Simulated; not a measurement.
SnCl2 (CdI2 type) under strain

SnCl2, CdI2 type, relaxed with r2SCAN+rVV10 in a plane-wave code. The symmetry is P-3m1 (No. 164, trigonal); a = 4.230 Å, c = 5.734 Å in the conventional setting, 29.62 Å³ an atom. Sn is surrounded by 6 Cl at 2.86 Å; Cl is surrounded by 3 Sn at 2.86 Å.

The axes x, y and z are those of this cell:
```yaml
crystal:
  lattice:
    - [4.23027, 0.00000, 0.00000]
    - [-2.11514, 3.66353, 0.00000]
    - [0.00000, 0.00000, 5.73427]
  atoms:
    - { symbol: Sn, position: [0.00000, 0.00000, 0.00000] }
    - { symbol: Cl, position: [0.33333, 0.66667, 0.25955] }
    - { symbol: Cl, position: [0.66667, 0.33333, 0.74045] }
```

Unstrained: The PBE gap is indirect, 2.045 eV (H to A), below the direct gap of 2.505 eV at A. r2SCAN gives an indirect gap of 2.295 eV, from H to A; the least direct gap is 2.785 eV at A. HSE06 gives an indirect gap of 2.852 eV, from H to A; the least direct gap is 3.372 eV at A. Meshes: PBE 12×12×4, r2SCAN 12×12×4, HSE06 6×6×4. Strains are changes of length per length. After each strain the atoms were relaxed again with r2SCAN+rVV10 within the symmetry that the strain leaves, so tilts or polar shifts that break it weren't tested; points keep the names that they have in the unstrained zone. These are computed values for a spin-unpolarised cell that may be hypothetical; none is a measurement.

Changes of the least gap in eV (an overlap counts as a negative gap):
```tsv
strain	volume change (%)	space group	PBE	r2SCAN	HSE06
biaxial -2.88 % in x and y, z held	-5.7	P-3m1	+0.049	+0.066	+0.047
isotropic +0.61 % on every length	+1.8	P-3m1	+0.008	+0.008	+0.011
epitaxial +2.39 % in the xy plane, free normal strain -3.74 %	+0.9	P-3m1	-0.104	-0.127	–
```

Biaxial -2.88 % in x and y, z held. HSE06: the gap goes from 2.852 to 2.899 eV (+0.047 eV). Stress change with PBE, compression positive: xx +1.83, yy +1.83, zz +1.04 GPa.

Isotropic +0.61 % on every length. HSE06: the gap goes from 2.852 to 2.863 eV (+0.011 eV). Stress change with PBE, compression positive: xx -0.41, yy -0.41, zz -0.27 GPa. For HSE06, dE_g/d ln V = 0.6 eV over this step.

Epitaxial +2.39 % in the xy plane, free normal strain -3.74 %. r2SCAN: the gap goes from 2.295 to 2.168 eV (-0.127 eV). Stress change with PBE, compression positive: xx -0.83, yy -0.83, zz +0.03 GPa.

Spin-orbit coupling is left out, which matters wherever the heavy atoms make up the band edges.

The meshes of the hybrids are coarse, so their gaps aren't converged to the digits shown.

Wall times with 3 atoms in the input: PBE single point (4 runs), 3.4 to 12 s each; r2SCAN single point (4 runs), 9 to 24 s each; HSE06 single point (3 runs), 88 s to 5.3 min each. They ran on 2 to 4 threads (processor not recorded). Launch command of the longest: `dft run input.yaml --threads 2 --pin off --max-ram 2211MiB --backend cpu --events-out ev --progress --plain --runs-dir out`. This isn't a like-for-like benchmark. The program was a development build.
